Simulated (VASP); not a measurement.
# HfO2 (Fm-3m) in VASP: settings compared

The runs below take HfO2 through band structure, G0W0 quasiparticle levels, with HSE06, r2SCAN, PBE0, PBE.

Everything below comes from runs of VASP 6.6.1. Logs are shortened: lines on timing, memory, paths and dates and some standing lists are left out, and cuts for length are marked.

## Step 1: Starting point

Symmetry: Fm-3m, No. 225, cubic system. Conventional cell: a = 5.071 Å, b = 5.071 Å, c = 5.071 Å, α = 90.00°, β = 90.00°, γ = 90.00°. Hf (site symmetry m-3m) is surrounded by 8 O at 2.20 Å. O (site symmetry -43m) has 4 Hf at 2.20 Å as nearest neighbours.

The cell was built by a generator and needn't be a form met in nature.

## Step 2: Band structure, HSE06

Input file POSCAR:

```
HfO2                                    
1.0
    0.0000000000      2.5356599433      2.5356599433
    2.5356599433     -0.0000000000      2.5356599433
    2.5356599433      2.5356599433      0.0000000000
  Hf              O             
     1     2
Direct
     0.0000000000000000    0.0000000000000000    0.0000000000000000
     0.2500000000000000    0.2500000000000000    0.2500000000000000
     0.7500000000000000    0.7500000000000000    0.7500000000000000
```

Input file INCAR.step1:

```
  ALGO = Normal
  EDIFF = 1E-5
  ENCUT = 520
  GGA = PE
  ISIF = 2
  ISMEAR = 0
  KPAR = 4
  LASPH = True
  LCHARG = False
  LMAXMIX = 4
  LREAL = False
  LWAVE = True
  NELM = 80
  PREC = Accurate
  SIGMA = 0.02
```

Input file INCAR.step2:

```
  ALGO = Normal
  EDIFF = 1E-7
  ENCUT = 520
  GGA = PE
  HFSCREEN = 0.2
  ISIF = 2
  ISMEAR = 0
  ISTART = 1
  KPAR = 4
  LASPH = True
  LCHARG = False
  LHFCALC = True
  LMAXMIX = 4
  LREAL = False
  LWAVE = False
  NELM = 80
  PREC = Accurate
  PRECFOCK = Fast
  SIGMA = 0.02
```

Input file KPOINTS:

```
k-points
0
Gamma
  8 8 8
```

Input file KPOINTS_OPT:

```
path GXWKGLUWLK,UX
12
line-mode
reciprocal
 0.0000000000  0.0000000000  0.0000000000  G
 0.5000000000  0.0000000000  0.5000000000  X

 0.5000000000  0.0000000000  0.5000000000  X
 0.5000000000  0.2500000000  0.7500000000  W

 0.5000000000  0.2500000000  0.7500000000  W
 0.3750000000  0.3750000000  0.7500000000  K

 0.3750000000  0.3750000000  0.7500000000  K
 0.0000000000  0.0000000000  0.0000000000  G

 0.0000000000  0.0000000000  0.0000000000  G
 0.5000000000  0.5000000000  0.5000000000  L

 0.5000000000  0.5000000000  0.5000000000  L
 0.6250000000  0.2500000000  0.6250000000  U

 0.6250000000  0.2500000000  0.6250000000  U
 0.5000000000  0.2500000000  0.7500000000  W

 0.5000000000  0.2500000000  0.7500000000  W
 0.5000000000  0.5000000000  0.5000000000  L

 0.5000000000  0.5000000000  0.5000000000  L
 0.3750000000  0.3750000000  0.7500000000  K

 0.6250000000  0.2500000000  0.6250000000  U
 0.5000000000  0.0000000000  0.5000000000  X
```

Potentials or basis: VASP PAW PBE potentials, release 64 (Hf_pv, O).

The run is started by

```
$ cat potpaw_PBE.64/Hf_pv/POTCAR potpaw_PBE.64/O/POTCAR > POTCAR
$ cp INCAR.step1 INCAR
$ mpirun -np 4 vasp_std > vasp.out
$ cp INCAR.step2 INCAR
$ mpirun -np 4 vasp_std > vasp.out
```

OUTCAR:

```text
EDIFF = 1E-7
   ENCUT = 520
   GGA = PE
   HFSCREEN = 0.2
   ISIF = 2
   ISMEAR = 0
   ISTART = 1
   LASPH = True
   LHFCALC = True
   LREAL = False
   NELM = 80
   PREC = Accurate
   PRECFOCK = Fast

 ion  position               nearest neighbor table
   1  0.000  0.000  0.000-   3 2.20   3 2.20   3 2.20   2 2.20   3 2.20   2 2.20   2 2.20   2 2.20

   2  0.250  0.250  0.250-   1 2.20   1 2.20   1 2.20   1 2.20
   3  0.750  0.750  0.750-   1 2.20   1 2.20   1 2.20   1 2.20

  LATTYP: Found a face centered cubic cell.
 ALAT       =     5.0713198866

  Lattice vectors:

 A1 = (   0.0000000000,   2.5356599433,   2.5356599433)
 A2 = (   2.5356599433,   0.0000000000,   2.5356599433)
 A3 = (   2.5356599433,   2.5356599433,   0.0000000000)

Analysis of symmetry for initial positions (statically):
=====================================================================
 Subroutine PRICEL returns:
 Original cell was already a primitive cell.

 Routine SETGRP: Setting up the symmetry group for a
 face centered cubic supercell.

 Subroutine GETGRP returns: Found 48 space group operations
 (whereof 48 operations were pure point group operations)
 out of a pool of 48 trial point group operations.

The static configuration has the point symmetry O_h .

Analysis of symmetry for dynamics (positions and initial velocities):
=====================================================================
 Subroutine PRICEL returns:
 Original cell was already a primitive cell.

 Routine SETGRP: Setting up the symmetry group for a
 face centered cubic supercell.

 Subroutine GETGRP returns: Found 48 space group operations
 (whereof 48 operations were pure point group operations)
 out of a pool of 48 trial point group operations.

The dynamic configuration has the point symmetry O_h .

 Subroutine INISYM returns: Found 48 space group operations
 (whereof 48 operations are pure point group operations),
 and found     1 'primitive' translations

----------------------------------------------------------------------------------------

                                     Primitive cell

  volume of cell :      32.6064

  direct lattice vectors                    reciprocal lattice vectors
     0.000000000  2.535659943  2.535659943    -0.197187324  0.197187324  0.197187324
     2.535659943  0.000000000  2.535659943     0.197187324 -0.197187324  0.197187324
     2.535659943  2.535659943  0.000000000     0.197187324  0.197187324 -0.197187324

  length of vectors
     3.585964681  3.585964681  3.585964681     0.341538465  0.341538465  0.341538465

  position of ions in fractional coordinates (direct lattice)
     0.000000000  0.000000000  0.000000000
     0.250000000  0.250000000  0.250000000
     0.750000000  0.750000000  0.750000000

  ion indices of the primitive-cell ions
   primitive index   ion index
                 1           1
                 2           2
                 3           3

----------------------------------------------------------------------------------------

 KPOINTS: k-points

Automatic generation of k-mesh.
 Grid dimensions read from file:
 generate k-points for:    8    8    8

 Generating k-lattice:

  Cartesian coordinates                     Fractional coordinates (reciprocal lattice)
    -0.024648416  0.024648416  0.024648416     0.125000000  0.000000000  0.000000000
     0.024648416 -0.024648416  0.024648416     0.000000000  0.125000000  0.000000000
     0.024648416  0.024648416 -0.024648416     0.000000000  0.000000000  0.125000000

  Length of vectors
     0.042692308  0.042692308  0.042692308

  Shift w.r.t. Gamma in fractional coordinates (k-lattice)
     0.000000000  0.000000000  0.000000000

 Subroutine IBZKPT returns following result:
 ===========================================

 Found     29 irreducible k-points:

 Following reciprocal coordinates:
            Coordinates               Weight
  0.000000  0.000000  0.000000      1.000000
  0.125000  0.000000  0.000000      8.000000
  0.250000  0.000000  0.000000      8.000000
  0.375000  0.000000  0.000000      8.000000
  0.500000  0.000000  0.000000      4.000000
  0.125000  0.125000  0.000000      6.000000
[... 16 lines left out ...]
  0.500000  0.250000  0.125000     48.000000
 -0.375000  0.250000  0.125000     24.000000
 [... further k-points ...]
   k-points           NKPTS =     29   k-points in BZ     NKDIM =    512   number of bands    NBANDS=     15
   number of dos      NEDOS =    301   number of ions     NIONS =      3
   total plane-waves  NPLWV =  21952
   dimension x,y,z NGX =    28 NGY =   28 NGZ =   28
   dimension x,y,z NGXF=    56 NGYF=   56 NGZF=   56
   ions per type =               1   2
   NGX,Y,Z   is equivalent  to a cutoff of  12.98, 12.98, 12.98 a.u.
   NGXF,Y,Z  is equivalent  to a cutoff of  25.96, 25.96, 25.96 a.u.
 SYSTEM =  unknown system
   PREC   = accura    normal or accurate (medium, high low for compatibility)
   ISTART =      1    job   : 0-new  1-cont  2-samecut
   ICHARG =      0    charge: 1-file 2-atom 10-const
   ISPIN  =      1    spin polarized calculation?
   LNONCOLLINEAR =      F non collinear calculations
   LSORBIT =      F    spin-orbit coupling
   LASPH  =      T    aspherical Exc in radial PAW
   ENCUT  =  520.0 eV  38.22 Ry    6.18 a.u.   6.67  6.67  6.67*2*pi/ulx,y,z
   NELM   =     80;   NELMIN=  2; NELMDL=  0     # of ELM steps
   EDIFF  = 0.1E-06   stopping-criterion for ELM
   LREAL  =      F    real-space projection
   EDIFFG = 0.1E-05   stopping-criterion for IOM
   NSW    =      0    number of steps for IOM
   IBRION =     -1    ionic relax: 0-MD 1-quasi-New 2-CG
   NFREE  =      0    steps in history (QN), initial steepest desc. (CG)
   ISIF   =      2    stress and relaxation
   ISYM   =      3    0-nonsym 1-usesym 2-fastsym
   POTIM  = 0.5000    time-step for ionic-motion
   TEBEG  =    0.0;   TEEND  =   0.0 temperature during run
   PSTRESS=    0.0 pullay stress
   NELECT =      22.0000    total number of electrons
   NUPDOWN=      -1.0000    fix difference up-down
   EMIN   =  10.00;   EMAX   =-10.00  energy-range for DOS
   EFERMI =   0.00;   METHOD = LEGACY
   ISMEAR =     0;   SIGMA  =   0.02  broadening in eV -4-tet -1-fermi 0-gaus
   EFERMI_NEDOS =   21; number of points for ismear=-14 and -15
   IALGO  =     38    algorithm
   IMIX   =      1    mixing-type and parameters
     AMIX     =   0.40;   BMIX     =  1.00
     AMIX_MAG =   1.60;   BMIX_MAG =  1.00
  volume/ion in A,a.u.               =      10.87        73.35
  Fermi-wavevector in a.u.,A,eV,Ry     =   1.435869  2.713398 28.051387  2.061719
  Thomas-Fermi vector in A             =   2.555120
   LORBIT       =      0    0 simple, 1 ext, 2 COOP (PROOUT), +10 PAW based schemes
   GGA     = PE    functional components
   LHFCALC =     T    Hartree Fock is set to
   PRECFOCK=fast      Normal, Fast or Accurate (Low or Medium for compatibility)
   ENCUT4O =  -1.0   cutoff for four orbital integrals eV
   NKREDX  =     1    reduce k-point grid by
   NKREDY  =     1    reduce k-point grid by
   NKREDZ  =     1    reduce k-point grid by
   AEXX    =    0.2500 exact exchange contribution
   HFSCREEN=    0.2000 screening length (either q_TF or 0.3 A-1)
   HFSCREENC=   0.2000 screening length for correlation (either q_TF or 0.3 A-1)
   ENCUTFOCK=  -1.0 apply spherical cutoff to Coloumb kernel
   IVDW    =     0    specifies the selected vdW correction
   LEPSILON=     F    determine dielectric tensor
   LRPA    =     F    only Hartree local field effects (RPA)
 non-spin polarized calculation
 Gauss-broadening in eV      SIGMA  =   0.02
  energy-cutoff  :      520.00
  volume of cell :       32.61
 maximum number of plane-waves:       893
  NGX = 16; NGY = 16; NGZ = 16

 number of electron      21.9999991 magnetization

 Free energy of the ion-electron system (eV)
  ---------------------------------------------------
  ext. energy  EPLUGINS =         0.00000000
  ---------------------------------------------------
  free energy    TOTEN  =       -36.32682617 eV

  energy without entropy =      -36.32682617  energy(sigma->0) =      -36.32682617

 E-fermi :   3.4238     XC(G=0):  -9.6798

 val. band max:        3.2178313397   @ k =   0.5000   0.5000   0.0000
 cond. band min:       8.5824453720   @ k =   0.5000   0.5000   0.0000
 fundamental gap:      5.3646140323
 Fermi energy:         3.4237600687

 k-point     1 :       0.0000    0.0000    0.0000
  band No.  band energies     occupation
      1     -27.9977      2.00000
      2     -27.9977      2.00000
      3     -27.9977      2.00000
      4     -17.2330      2.00000
      5     -14.0351      2.00000
      6      -2.5634      2.00000
      7      -2.5634      2.00000
      8      -2.5634      2.00000
      9       2.5485      2.00000
     10       2.5485      2.00000
     11       2.5485      2.00000
     12       8.7061      0.00000
     13       8.7062      0.00000
     14      10.6444      0.00000
     15      15.6021      0.00000

 k-point     2 :       0.1250    0.0000    0.0000
  band No.  band energies     occupation
      1     -28.0792      2.00000
      2     -28.0067      2.00000
      3     -28.0067      2.00000
      4     -17.0056      2.00000
      5     -14.2141      2.00000
      6      -2.4000      2.00000
      7      -2.4000      2.00000
      8      -2.1147      2.00000
      9       2.0744      2.00000
     10       2.2670      2.00000
     11       2.2670      2.00000
     12       8.9969      0.00000
     13       8.9969      0.00000
     14      11.2682      0.00000
     15      14.7944      0.00000

 k-point     3 :       0.2500    0.0000    0.0000
  band No.  band energies     occupation
      1     -28.2668      2.00000
      2     -28.0283      2.00000
      3     -28.0283      2.00000
      4     -16.4745      2.00000
      5     -14.5704      2.00000
      6      -1.9931      2.00000
      7      -1.9931      2.00000
      8      -1.0706      2.00000
      9       1.1034      2.00000
     10       1.7181      2.00000
     11       1.7181      2.00000
     12       9.4526      0.00000
     13       9.4526      0.00000
     14      11.8757      0.00000
     15      14.2728      0.00000
[... 343 lines left out ...]
 k-point    23 :       0.5000    0.2500    0.1250
  band No.  band energies     occupation
      1     -28.4098      2.00000
      2     -28.1809      2.00000
      3     -28.0799      2.00000
      4     -15.6174      2.00000
      5     -14.9875      2.00000
      6      -1.9698      2.00000
      7      -1.4282      2.00000
      8      -0.8420      2.00000
      9       0.9471      2.00000
     10       1.2353      2.00000
     11       2.1860      2.00000
     12       9.3484      0.00000
     13       9.9371      0.00000
     14      12.1028      0.00000
     15      13.0492      0.00000

 k-point    24 :      -0.3750    0.2500    0.1250
  band No.  band energies     occupation
      1     -28.4437      2.00000
      2     -28.2072      2.00000
      3     -28.0920      2.00000
      4     -15.5445      2.00000
      5     -14.9381      2.00000
      6      -1.9645      2.00000
      7      -1.6245      2.00000
      8      -0.5762      2.00000
      9       0.7880      2.00000
     10       1.7672      2.00000
     11       1.8489      2.00000
     12       9.4329      0.00000
     13       9.9188      0.00000
     14      11.9039      0.00000
     15      13.0580      0.00000

 [... further k-points ...]

------------------------ aborting loop because EDIFF is reached ----------------------------------------

  FORCE on cell =-STRESS in cart. coord.  units (eV):
  Direction    XX          YY          ZZ          XY          YZ          ZX
  --------------------------------------------------------------------------------------
  -------------------------------------------------------------------------------------
  Total       -1.4698185     -1.4698185     -1.4698185     -0.0000000      0.0000000      0.0000000
  in kB      -72.2222900    -72.2222900    -72.2222900     -0.0000000      0.0000000      0.0000000
  external PRESSURE =     -72.2222900 kB  Pullay stress =       0.0000000 kB

 VOLUME and BASIS-vectors are now :
 -----------------------------------------------------------------------------
  energy-cutoff  :      520.00
  volume of cell :       32.61
      direct lattice vectors                 reciprocal lattice vectors
     0.000000000  2.535659943  2.535659943    -0.197187324  0.197187324  0.197187324
     2.535659943  0.000000000  2.535659943     0.197187324 -0.197187324  0.197187324
     2.535659943  2.535659943  0.000000000     0.197187324  0.197187324 -0.197187324

 POSITION                                       TOTAL-FORCE (eV/Angst)
 -----------------------------------------------------------------------------------
      0.00000      0.00000      0.00000        -0.000000      0.000000      0.000000
      1.26783      1.26783      1.26783        -0.000000     -0.000000     -0.000000
      3.80349      3.80349      3.80349         0.000000      0.000000      0.000000
 -----------------------------------------------------------------------------------
    total drift:                               -0.000000     -0.000000     -0.000000

  FREE ENERGIE OF THE ION-ELECTRON SYSTEM (eV)
  ---------------------------------------------------
  free  energy   TOTEN  =       -36.3268261703 eV

  energy  without entropy=      -36.3268261703  energy(sigma->0) =      -36.32682617
```

It took 49 min on 4 MPI ranks of Intel Xeon 6975P-C (Granite Rapids), shared host; peak memory 0.39 GiB.

Results:

```yaml
Free_energy: -36.3268 eV
Pressure: -7.2 GPa
Band_gap_on_the_k_mesh: 5.36 eV, direct
Band_gap_along_the_path: 5.36 eV, direct
```

Levels at the corners of the path, in eV from the valence-band top:
```tsv
point	band 9	band 10	band 11	band 12	band 13	band 14
Γ	-0.67	-0.67	-0.67	5.49	5.49	7.43
X	-1.64	-1.64	0.00	5.36	7.28	8.30
X	-1.64	-1.64	0.00	5.36	7.28	8.30
W	-2.79	-1.49	-0.23	6.45	6.89	8.75
W	-2.79	-1.49	-0.23	6.45	6.89	8.75
K	-2.41	-1.43	-0.36	5.92	7.18	8.60
K	-2.41	-1.43	-0.36	5.92	7.18	8.60
Γ	-0.67	-0.67	-0.67	5.49	5.49	7.43
Γ	-0.67	-0.67	-0.67	5.49	5.49	7.43
L	-2.95	-2.02	-2.02	6.26	6.26	8.68
L	-2.95	-2.02	-2.02	6.26	6.26	8.68
U	-2.41	-1.43	-0.36	5.92	7.18	8.60
U	-2.41	-1.43	-0.36	5.92	7.18	8.60
W	-2.79	-1.49	-0.23	6.45	6.89	8.75
W	-2.79	-1.49	-0.23	6.45	6.89	8.75
L	-2.95	-2.02	-2.02	6.26	6.26	8.68
L	-2.95	-2.02	-2.02	6.26	6.26	8.68
K	-2.41	-1.43	-0.36	5.92	7.18	8.60
U	-2.41	-1.43	-0.36	5.92	7.18	8.60
X	-1.64	-1.64	0.00	5.36	7.28	8.30
```

Caveat: the PAW data sets were made with another functional, which shifts forces and pressure a little; spin-orbit coupling is left out, which moves the levels of the heavy elements.

## Step 3: Band structure, r2SCAN

Input file INCAR:

```
  ALGO = Normal
  EDIFF = 1E-7
  ENCUT = 520
  ISIF = 2
  ISMEAR = 0
  KPAR = 4
  LASPH = True
  LCHARG = False
  LMAXMIX = 4
  LMIXTAU = True
  LREAL = False
  LWAVE = False
  METAGGA = R2SCAN
  NELM = 80
  PREC = Accurate
  SIGMA = 0.02
```

Input file KPOINTS:

```
k-points
0
Gamma
  10 10 10
```

POSCAR is that of step 2.

Edit KPOINTS_OPT of step 2 so:

```diff
@@ -1,3 +1,3 @@
 path GXWKGLUWLK,UX
-12
+20
 line-mode
```

Potentials or basis: VASP PAW PBE potentials, release 64 (Hf_pv, O).

The run is started by

```
$ cat potpaw_PBE.64/Hf_pv/POTCAR potpaw_PBE.64/O/POTCAR > POTCAR
$ mpirun -np 4 vasp_std > vasp.out
```

Wall time 45 s (4 MPI ranks of Intel Xeon 6975P-C (Granite Rapids), shared host); peak memory 0.18 GiB.

Results (log left out):

```yaml
Free_energy: -68.5403 eV
Pressure: -5.9 GPa
Band_gap_on_the_k_mesh: 4.29 eV, direct
Band_gap_along_the_path: 4.29 eV, direct
```

Levels at the corners of the path, in eV from the valence-band top:
| point | band 9 | band 10 | band 11 | band 12 | band 13 | band 14 |
| --- | --- | --- | --- | --- | --- | --- |
| Γ | -0.64 | -0.64 | -0.64 | 4.40 | 4.40 | 6.46 |
| X | -1.55 | -1.55 | 0.00 | 4.29 | 6.00 | 7.16 |
| X | -1.55 | -1.55 | 0.00 | 4.29 | 6.00 | 7.16 |
| W | -2.63 | -1.40 | -0.22 | 5.28 | 5.67 | 7.59 |
| W | -2.63 | -1.40 | -0.22 | 5.28 | 5.67 | 7.59 |
| K | -2.27 | -1.34 | -0.35 | 4.80 | 5.93 | 7.44 |
| K | -2.27 | -1.34 | -0.35 | 4.80 | 5.93 | 7.44 |
| Γ | -0.64 | -0.64 | -0.64 | 4.40 | 4.40 | 6.46 |
| Γ | -0.64 | -0.64 | -0.64 | 4.40 | 4.40 | 6.46 |
| L | -2.81 | -1.89 | -1.89 | 5.09 | 5.09 | 7.48 |
| L | -2.81 | -1.89 | -1.89 | 5.09 | 5.09 | 7.48 |
| U | -2.27 | -1.34 | -0.35 | 4.80 | 5.93 | 7.44 |
| U | -2.27 | -1.34 | -0.35 | 4.80 | 5.93 | 7.44 |
| W | -2.63 | -1.40 | -0.22 | 5.28 | 5.67 | 7.59 |
| W | -2.63 | -1.40 | -0.22 | 5.28 | 5.67 | 7.59 |
| L | -2.81 | -1.89 | -1.89 | 5.09 | 5.09 | 7.48 |
| L | -2.81 | -1.89 | -1.89 | 5.09 | 5.09 | 7.48 |
| K | -2.27 | -1.34 | -0.35 | 4.80 | 5.93 | 7.44 |
| U | -2.27 | -1.34 | -0.35 | 4.80 | 5.93 | 7.44 |
| X | -1.55 | -1.55 | 0.00 | 4.29 | 6.00 | 7.16 |

Caveat: the PAW data sets were made with another functional, which shifts forces and pressure a little; spin-orbit coupling is left out, which moves the levels of the heavy elements. r2SCAN opens gaps a little over a GGA but as a rule still falls short of measured ones.

[end of part 1 of 2]
